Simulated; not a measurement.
# What a trial cell of CdW relaxes into

The calculation used DFT PBE, scalar-relativistic, plane waves, PAW. Cutoff 420 eV, Γ-centred k mesh, Gaussian smearing, no spin polarisation in the final step.

CdW was placed on the nickel arsenide structure type (P6_3/mmc, No. 194), with Cd in place of Ni, W in place of As, at a guessed volume.

```
Cd W
1.0
     3.90242    0.00000    0.00000
    -1.95121    3.37959    0.00000
     0.00000    0.00000    5.57488
Cd W
2 2
Direct
  0.00000 0.00000 0.00000
  0.00000 0.00000 0.50000
  0.33333 0.66667 0.25000
  0.66667 0.33333 0.75000
```

Cell and atoms relax at zero pressure; the relaxation can't lower the symmetry of the start. After a coarse first stage the cell is made exact in the group found at 0.06 Å.

The zero of energy is the elements' standard structures at the same level; no fitted shifts are applied.

**Question.** Describe the relaxed structure.

**Answer.** It keeps P6_3/mmc (No. 194). The result has the nickel arsenide (Cd on Ni sites) structure. Conventional cell: a = 4.129 Å, c = 5.546 Å. Cd is coordinated by 6 W at 2.76 Å and 2 Cd at 2.77 Å; around W lie 6 Cd at 2.76 Å.

```xyz
4
Lattice="4.1293 0.0000 0.0000 -2.0647 3.5761 0.0000 0.0000 0.0000 5.5458" Properties=species:S:1:pos:R:3 pbc="T T T"
Cd    0.0000    0.0000    0.0000
Cd    0.0000    0.0000    2.7729
W     0.0000    2.3841    1.3864
W     2.0647    1.1920    4.1593
```

**Question.** What are its volume, energy, density and gap?

**Answer.** The volume per atom is 20.47 Å³ and the density is 12.01 g/cm³. The energy over the elements is 1.93 eV/atom and the gap on the 12×12×8 mesh is 0 eV (a metal).

The final run used a 12×12×8 mesh on its 4-atom cell and 0.10 eV smearing. The k mesh leaves about 4 meV/atom of noise in metals. Spin–orbit coupling is left out. A structure relaxed within its symmetry needn't be a true minimum.

Cost: 3 runs of about 1.6 core-minutes in all, on Arm Neoverse V1 (shared hosts).